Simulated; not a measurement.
Computed with DFT PBE, scalar-relativistic, plane waves, PAW. Settings: cutoff 420 eV, Γ-centred meshes spaced at most about 0.3 Å⁻¹, and about 0.25 Å⁻¹ or finer for metals (2π included), Gaussian smearing. No spin polarisation.

All energies are static (0 K, no zero-point motion).

Problem. Which of these relaxed structures of NbHg₃Sb₄ is the lowest in energy?
A. Space group P-43m (No. 215), cubic, a = 6.519 Å. Nb is surrounded by 4 Sb at 2.82 Å and 6 Hg at 3.26 Å; Hg has 4 Sb at 2.82 Å and 2 Nb at 3.26 Å; Sb is surrounded by 3 Hg at 2.82 Å and 1 Nb at 2.82 Å.
B. Space group Cmmm (No. 65), orthorhombic, a = 11.682 Å, b = 11.999 Å, c = 3.097 Å. Around Nb lie 6 Sb at 2.88–2.89 Å and 2 Nb at 3.10 Å; Hg on a site of symmetry 2/m is surrounded by 2 Sb at 3.04 Å, 2 Hg at 3.10 Å and 4 Sb at 3.31 Å; around Hg on a site of symmetry mmm lie 2 Hg at 3.10 Å, 2 Sb at 3.10 Å and 4 Sb at 3.75 Å; Sb on a site of symmetry 2mm is surrounded by 2 Nb at 2.88 Å, 2 Hg at 3.04 Å and 2 Sb at 3.10 Å; 1 more site not described.

Solution. B. The other, A, lies 66 meV/atom higher. Counting Sb atoms around Hg and Nb (those within 1.25 times the shortest such distance or 1.15 times the sum of covalent radii; a plus sign parts nearer from farther groups; a slash parts the counts of unlike sites): B has Nb 6, Hg 2+4/6; A has Nb 4, Hg 4. Both come from invented guesses. The lowest form computed isn't among them: it has space group P4/mmm (No. 123), 30.3 Å³/atom and lies 4 meV/atom below the best shown. Even the lowest of the cells shown lies +0.11 eV/atom against the elements.

Spin–orbit coupling, which can matter for Hg and Sb, is left out. Cells relaxed within their symmetry can be saddle points. Some structure types and database cells were kept out of the candidates from the start, so a known form may be missing.
